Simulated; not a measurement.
CuCl built on the zincblende prototype, relaxed with r2SCAN. Space group F-43m (No. 216), cubic; conventional cell a = 5.358 Å, 19.22 Å³ an atom. Cu has 4 Cl at 2.32 Å; Cl has 4 Cu at 2.32 Å.

The axes x, y and z are those of this cell:
```xyz
2
Lattice="0.0000 2.6788 2.6788 2.6788 0.0000 2.6788 2.6788 2.6788 0.0000" Properties=species:S:1:pos:R:3 pbc="T T T"
Cu    0.0000    0.0000    0.0000
Cl    1.3394    1.3394    1.3394
```

Unstrained: The PBE gap is direct at Γ: 0.596 eV. With r2SCAN the gap is 0.970 eV and direct, at Γ. The HSE06 gap is direct at Γ: 2.409 eV. Meshes: PBE 8×8×8, r2SCAN 8×8×8, HSE06 6×6×6. Strains are changes of length per length, and xy shears are angles. After each strain the atoms were relaxed again with r2SCAN in this cell and within any symmetry left, so distortions that break it or need a larger cell weren't tested; points keep the names that they have in the unstrained zone. Calculated for a static, non-magnetic cell.

Q: For epitaxial -1.5 % in the plane normal to [111], how far does the free direction move, and what happens to the gap?

A: The normal strain at zero normal stress is +1.95 %, 1.30 of the in-plane strain with the sign turned. PBE: the gap goes from 0.596 to 0.600 eV (+0.004 eV); with r2SCAN the top three valence levels at Γ, degenerate before, become 1+2 from the top over 53 meV. r2SCAN: the gap goes from 0.970 to 0.970 eV (0.000 eV). HSE06: the gap goes from 2.409 to 2.393 eV (-0.016 eV).

Q: Apply isotropic +4.0 % on every length. How far does the gap move, against the unstrained cell?

A: PBE: the gap goes from 0.596 to 0.398 eV (-0.198 eV). r2SCAN: the gap goes from 0.970 to 0.752 eV (-0.218 eV). HSE06: the gap goes from 2.409 to 2.284 eV (-0.125 eV). The r2SCAN energy rises by 42.1 meV an atom.

Q: Estimate what xy shear, engineering strain (angle) +0.5 % does to the gap.

A: PBE: the gap goes from 0.596 to 0.591 eV (-0.005 eV); with r2SCAN the top three valence levels at Γ, degenerate before, become 1+1+1 from the top over 11 meV. r2SCAN: the gap goes from 0.970 to 0.965 eV (-0.005 eV). HSE06: the gap goes from 2.409 to 2.404 eV (-0.005 eV). The r2SCAN energy rises by 0.0 meV an atom.

Q: For epitaxial -2.5 % in the xy plane, how far does the free direction move, and what happens to the gap?

A: The normal strain at zero normal stress is +4.12 %, 1.65 of the in-plane strain with the sign turned. PBE: the gap goes from 0.596 to 0.592 eV (-0.004 eV); with r2SCAN the top three valence levels at Γ, degenerate before, become 2+1 from the top over 106 meV. r2SCAN: the gap goes from 0.970 to 0.969 eV (-0.001 eV). HSE06: the gap goes from 2.409 to 2.396 eV (-0.013 eV).

Q: Apply uniaxial -2.0 % along [111], other directions held. How far does the gap move, against the unstrained cell?

A: PBE: the gap goes from 0.596 to 0.622 eV (+0.026 eV); with r2SCAN the top three valence levels at Γ, degenerate before, become 2+1 from the top over 55 meV. r2SCAN: the gap goes from 0.970 to 0.999 eV (+0.029 eV). HSE06: the gap goes from 2.409 to 2.420 eV (+0.011 eV). The r2SCAN energy rises by 1.8 meV an atom.

The meshes of the hybrids are coarse, so their gaps aren't converged to the digits shown.

The splittings at Γ are without spin-orbit coupling, which regroups them where it is of like size.

Wall times with 2 atoms in the input: PBE single point (6 runs), 0.74 to 1.8 s each; r2SCAN single point (6 runs), 1.4 to 3.5 s each; HSE06 single point (6 runs), 16 to 24 s each. They ran on 4 threads of Arm Neoverse V2. Launch command: `dft run input.yaml --threads 4 --pin off --max-ram 4608MiB --backend cpu --events-out ev --progress --plain --runs-dir out`. This isn't a like-for-like benchmark. The hosts were shared with other jobs. The program was a development build.
